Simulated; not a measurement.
**Structures of Be₃Tl: which is lowest?**

Plane-wave DFT with scalar-relativistic PAW potentials, cutoff 420 eV, Γ-centred meshes chosen by cell and gap, Gaussian smearing with energies taken to zero width. Every cell was relaxed (cell and atoms) in a run of its own, within the symmetry of its start. Functional: PBE.

Relaxed structures (starts from databases or built by putting these elements on another compound's sites):
A. P6_3/mmc, 8 atoms in the computed cell, a = 6.015 Å, c = 3.584 Å; sites (symmetry × multiplicity) Be mm2 × 6, Tl -6m2 × 2; start: built
B. Pm-3n, 8 atoms in the computed cell, a = 4.707 Å; sites (symmetry × multiplicity) Be -4m.2 × 6, Tl m-3. × 2; start: built
C. Fm-3m, 4 atoms in the computed cell, a = 5.998 Å; sites (symmetry × multiplicity) Be -43m × 8 + m-3m × 4, Tl m-3m × 4; start: built

Q: Rank them by energy. Could pressure change the order?

A:
```csv
structure,group,E − E(lowest) (meV/atom),V (Å³/atom),gap on mesh (eV)
A,P6_3/mmc,0.0,14.04,0.00
B,Pm-3n,206,13.04,0.00
C,Fm-3m,377,13.48,0.00
```

A is lowest, 206 meV/atom under B. B is denser by 1.00 Å³/atom, so pressure favours it: ΔE/ΔV, with ΔE in eV and 1 eV/Å³ = 160.2 GPa, gives about 33 GPa for equal enthalpy if both cells were rigid; at such pressures compression changes ΔV much, so this is a scale only. Other structures may lie lower than all of these, and vibrations aren't counted.

Spin-orbit coupling is left out, which matters for the bands of heavy elements. For Tl, Pb and Bi spin-orbit coupling shifts energies too.

Time and hardware: 3 timed runs behind this (PBE cell relaxation; inputs of 4 to 8 atoms) needed 24 to 73 s of wall time each, on one thread of AMD EPYC 7R43 (Zen 3). Launch command: `dft run input.yaml --threads 1 --pin off --max-ram 2560MiB --backend cpu --events-out ev --progress --plain --runs-dir out`. The hosts were shared, so the times are rough. The program was a development build.
